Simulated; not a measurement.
# Relaxing ruthenium (beta-Sn type)

Level of theory: DFT, r2SCAN, plane waves (500 eV) with PAW, scalar-relativistic. (PAW data from PBE, frozen cores regenerated.)

k-point mesh 14×14×10, Fermi-Dirac smearing 0.1 eV, no spin polarisation. Cell and atoms relax.

Starting structure:

```cif
data_structure
_symmetry_space_group_name_H-M 'P 1'
_symmetry_Int_Tables_number 1
_cell_length_a 3.5676
_cell_length_b 3.5676
_cell_length_c 3.5676
_cell_angle_alpha 97.454
_cell_angle_beta 97.454
_cell_angle_gamma 137.779
_cell_volume 28.47
loop_
_atom_site_label
_atom_site_type_symbol
_atom_site_fract_x
_atom_site_fract_y
_atom_site_fract_z
_atom_site_occupancy
Ru1 Ru 0.00000 0.00000 0.00000 1
Ru2 Ru 0.75000 0.25000 0.50000 1
```

Question: What cell does the relaxation end in?

Answer: Cmcm with a = 2.715 Å, b = 7.943 Å, c = 2.690 Å; 14.50 Å³ per atom against 14.23 at the start (1.9 %).

The cell has left the beta-Sn structure type; it ends in Cmcm.

Question: How much energy does the relaxation gain?

Answer: 666.2 meV per atom.

Path of the relaxation (the plane waves are chosen anew near the end, which can shift the energy a little):

```json
{"step": "0", "E − E(final) (meV/atom)": "666.20", "V (Å³/atom)": "14.233", "P (GPa)": "16.67", "max force (eV/Å)": "0.005"}
{"step": "1", "E − E(final) (meV/atom)": "621.86", "V (Å³/atom)": "15.553", "P (GPa)": "-7.29", "max force (eV/Å)": "0.005"}
{"step": "2", "E − E(final) (meV/atom)": "606.55", "V (Å³/atom)": "15.224", "P (GPa)": "-1.99", "max force (eV/Å)": "0.006"}
{"step": "3", "E − E(final) (meV/atom)": "598.16", "V (Å³/atom)": "15.046", "P (GPa)": "1.93", "max force (eV/Å)": "0.008"}
{"step": "4", "E − E(final) (meV/atom)": "592.59", "V (Å³/atom)": "15.230", "P (GPa)": "0.22", "max force (eV/Å)": "0.128"}
{"step": "5", "E − E(final) (meV/atom)": "562.08", "V (Å³/atom)": "15.351", "P (GPa)": "-2.93", "max force (eV/Å)": "0.321"}
{"step": "6", "E − E(final) (meV/atom)": "477.40", "V (Å³/atom)": "15.197", "P (GPa)": "-3.46", "max force (eV/Å)": "0.426"}
{"step": "7", "E − E(final) (meV/atom)": "339.71", "V (Å³/atom)": "14.957", "P (GPa)": "-2.65", "max force (eV/Å)": "0.459"}
{"step": "8", "E − E(final) (meV/atom)": "182.31", "V (Å³/atom)": "14.654", "P (GPa)": "0.48", "max force (eV/Å)": "0.363"}
{"step": "9", "E − E(final) (meV/atom)": "52.18", "V (Å³/atom)": "14.363", "P (GPa)": "4.81", "max force (eV/Å)": "0.026"}
{"step": "10", "E − E(final) (meV/atom)": "6.08", "V (Å³/atom)": "14.464", "P (GPa)": "0.42", "max force (eV/Å)": "0.078"}
{"step": "11", "E − E(final) (meV/atom)": "4.38", "V (Å³/atom)": "14.492", "P (GPa)": "0.02", "max force (eV/Å)": "0.040"}
{"step": "12", "E − E(final) (meV/atom)": "4.22", "V (Å³/atom)": "14.481", "P (GPa)": "0.08", "max force (eV/Å)": "0.003"}
{"step": "13", "E − E(final) (meV/atom)": "4.21", "V (Å³/atom)": "14.486", "P (GPa)": "0.00", "max force (eV/Å)": "0.000"}
{"step": "14", "E − E(final) (meV/atom)": "0.05", "V (Å³/atom)": "14.486", "P (GPa)": "0.29", "max force (eV/Å)": "0.000"}
{"step": "15", "E − E(final) (meV/atom)": "0.01", "V (Å³/atom)": "14.502", "P (GPa)": "-0.01", "max force (eV/Å)": "0.001"}
{"step": "16", "E − E(final) (meV/atom)": "0.00", "V (Å³/atom)": "14.502", "P (GPa)": "-0.01", "max force (eV/Å)": "0.001"}
```

The k-point mesh keeps fewer symmetry operations than the starting structure has, so the cell can leave it.

Cost: the r2SCAN relaxation behind this (2 atoms in its input) needed 15 min of wall time on one thread of Intel Xeon Platinum 8259CL (Skylake/Cascade Lake). Command: `dft run input.yaml --threads 1 --pin off --max-ram 3584MiB --backend cpu --events-out ev --progress --plain --runs-dir out`. The host was shared, and the program was a development build.
